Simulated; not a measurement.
The system is CrF2.

```
Cr F
1.0
     3.03648    0.00000    0.00000
    -1.51824    2.62967    0.00000
     0.00000    0.00000    4.89848
Cr F
1 2
Cartesian
  0.0000 0.0000 0.0000
  0.0000 1.7531 1.2344
  1.5182 0.8766 3.6641
```

Measurements of this composition are mostly on another form, of space group No. 14.

Base run:

* Program: an electronic-structure code
* Functional: PBEsol
* Potentials or basis: built-in PAW
* Cutoff: 420 eV (not typed: the program's choice for these potentials)
* k mesh: 7 × 7 × 5
* Occupations: fermi-dirac, width 0.05 eV
* Spin: collinear spin, ferromagnetic start
* Starting moments: [3.0, 0.0, 0.0] μB

Its results: band gap on the k mesh none (metal or under the smearing width); pressure -3.2 GPa; net moment 4.00 μB per cell; site moments Cr +3.23; F +0.06 μB; largest force 1.307 eV/Å.

Question: After a change of settings the same cell gave: band gap on the k mesh none (metal or under the smearing width); pressure 1.2 GPa; net moment 4.00 μB per cell; site moments Cr +3.24; F +0.06 μB; largest force 1.057 eV/Å. Which change was it?
A. functional from PBEsol to LDA
B. functional from PBEsol to PBE
C. functional from PBEsol to RPBE

Answer: B.

PBE binds less tightly than PBEsol, so the same cell stands under more pressure.

Caveats: a cell with one magnetic atom can't hold antiferromagnetic order, which such compounds often take; semilocal functionals often make such compounds metallic where correlation or magnetic order opens a gap, which also shifts bond lengths; forces of over 1 eV/Å show positions far from the minimum, so gaps and moduli don't describe the material at rest; the PAW data sets come from PBE, with cores solved anew for the run's functional, which leaves a small shift of forces and pressure (some runs).

Wall time of the runs with 3 atoms in the input: RPBE band structure, 3.6 s; PBE band structure, 3.6 s; PBEsol band structure, 3.7 s; LDA band structure, 4.5 s. They ran on 2 threads of Arm Neoverse V2. Launch command: `dft run input.yaml --threads 2 --pin off --max-ram 5632MiB --backend cpu --events-out ev --progress --plain --runs-dir out`. Each time covers all that its run computed. The hosts were shared, and the program was a development build.
